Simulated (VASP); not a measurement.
CdAu:

```
Au Cd
1.0
     3.85858    0.00000    0.00000
     0.00000    3.85858    0.00000
     0.00000    0.00000   12.17892
Au Cd
4 4
Direct
  0.00000 0.00000 0.00000
  0.50000 0.00000 0.50000
  0.50000 0.50000 0.00000
  0.00000 0.50000 0.50000
  0.25000 0.25000 0.15300
  0.25000 0.25000 0.65300
  0.75000 0.75000 0.34700
  0.75000 0.75000 0.84700
```

The cell was built by a generator and needn't be a form met in nature.

| Property | Result |
| --- | --- |
| Program | VASP 6.6.1 |
| Task | relaxation of cell and atoms |
| Functional | PBE |
| Potentials or basis | VASP PAW PBE potentials, release 64 (Au, Cd) |
| Cutoff | 600 eV |
| k mesh | 5 × 5 × 2 |
| Occupations | fermi-dirac, width 0.1 eV |
| Spin | no spin polarisation |

At the start: pressure 30.8 GPa; volume 22.67 Å³/atom.

Task: Where does the relaxation end?

Result: Over 24 steps the energy falls by 1048.4 meV/atom and the volume is 23.30 Å³/atom (+2.8 %); space group P4_2/ncm (No. 138, to 0.05 Å).

Step by step:
```csv
step,energy change (eV),largest force (eV/Å),pressure (GPa),volume (Å³)
1,0.0000,9.6358,30.81,181.33
2,-3.7577,0.1935,-6.49,315.69
3,-4.6259,0.2947,-7.00,295.20
4,-5.4780,0.3448,-7.26,277.02
5,-7.4419,0.5015,-4.32,226.41
6,-7.4225,1.1587,-1.92,215.78
7,-7.4734,0.7327,-3.49,222.03
8,-7.4736,0.7848,-3.30,221.17
9,-7.9549,0.6575,-1.21,207.12
10,-8.0222,0.6009,0.39,200.95
11,-8.0224,0.5960,0.54,200.44
12,-8.0936,0.4198,-0.10,200.77
13,-8.1785,0.0486,-1.36,201.61
14,-8.2398,0.0502,-0.89,198.15
15,-8.3294,0.0711,0.58,189.94
16,-8.1993,0.2576,5.36,173.73
17,-8.3369,0.1326,1.40,186.65
18,-8.3789,0.1061,0.26,187.48
19,-8.3821,0.0989,-0.15,187.78
20,-8.3857,0.0460,-0.16,187.35
21,-8.3871,0.0112,-0.16,186.86
22,-8.3871,0.0043,-0.16,186.89
23,-8.3872,0.0057,0.14,186.09
24,-8.3873,0.0011,0.01,186.43
```

Final structure:
```
Au Cd
1.0
     3.85033    0.00000    0.00000
     0.00000    3.85033    0.00000
     0.00000    0.00000   12.57543
Au Cd
4 4
Direct
  0.00000 0.00000 0.00000
  0.50000 0.00000 0.50000
  0.50000 0.50000 0.00000
  0.00000 0.50000 0.50000
  0.25000 0.25000 0.19781
  0.25000 0.25000 0.69781
  0.75000 0.75000 0.30219
  0.75000 0.75000 0.80219
```

The PBE cell relaxation behind this (8 atoms in its input) took 53 min of wall time on one MPI rank of AMD EPYC 7R43 (Zen 3). The command was `mpirun -np 1 vasp_std > vasp.out`. The host was shared, so the time is rough.
